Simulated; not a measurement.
The calculation used DFT PBE, scalar-relativistic, plane waves, PAW. Several structures of LuTe from a search were relaxed, and the powder pattern of one of them was computed from 10° to 70° in 2θ (λ = 1.5406 Å).

Cu Kα1 powder pattern (kinematic, no thermal factors).
| 2θ (°) | relative intensity |
| --- | --- |
| 22.26 | 2 |
| 25.57 | 37 |
| 34.15 | 100 |
| 45.07 | 31 |
| 45.42 | 10 |
| 50.82 | 2 |
| 52.53 | 5 |
| 52.84 | 11 |
| 57.74 | 22 |
| 65.91 | 20 |

**Question.** Which structure gives it?
A. Space group P-6m2 (No. 187), hexagonal, a = 4.020 Å, c = 3.991 Å. Around Lu lie 6 Te at 3.06 Å; Te is surrounded by 6 Lu at 3.06 Å.
B. Space group Cmcm (No. 63), orthorhombic, a = 4.053 Å, b = 15.611 Å, c = 4.046 Å. Lu has 5 Te at 3.02–3.06 Å; Te is surrounded by 5 Lu at 3.02–3.06 Å.
C. Space group R-3m (No. 166), trigonal, a = 4.180 Å, c = 10.969 Å. Lu is surrounded by 6 Te at 3.03 Å; Te is surrounded by 6 Lu at 3.03 Å.
D. Space group P4/nmm (No. 129), tetragonal, a = 4.131 Å, c = 6.439 Å. Around Lu lie 5 Te at 3.03–3.04 Å, 1 Te at 3.40 Å and 4 Lu at 3.69 Å; around Te lie 5 Lu at 3.03–3.04 Å and 1 Lu at 3.40 Å.

**Answer.** A. Its strongest line, at 2θ = 34.15°, has d = λ/(2 sin θ) = 2.623 Å and is the (1 0 1) reflection of the conventional P-6m2 cell with a = 4.020 Å, c = 3.991 Å. The others have their strongest lines at 29.5° (R-3m); 30.6° (P4/nmm); 31.7° (Cmcm). In energy it is the lowest of those shown, level with the next within the noise.

These are computed cells and needn't be stable.

Timing: 4 of the runs behind this (PBE cell relaxation; inputs of 2 to 4 atoms) needed 2 to 9.1 min of wall time each, on one thread of Arm Neoverse V1. Launch command: `dft run input.yaml --threads 1 --pin off --max-ram 2560MiB --backend cpu --events-out ev --progress --plain --runs-dir out`. The hosts were shared, and the program was a development build.
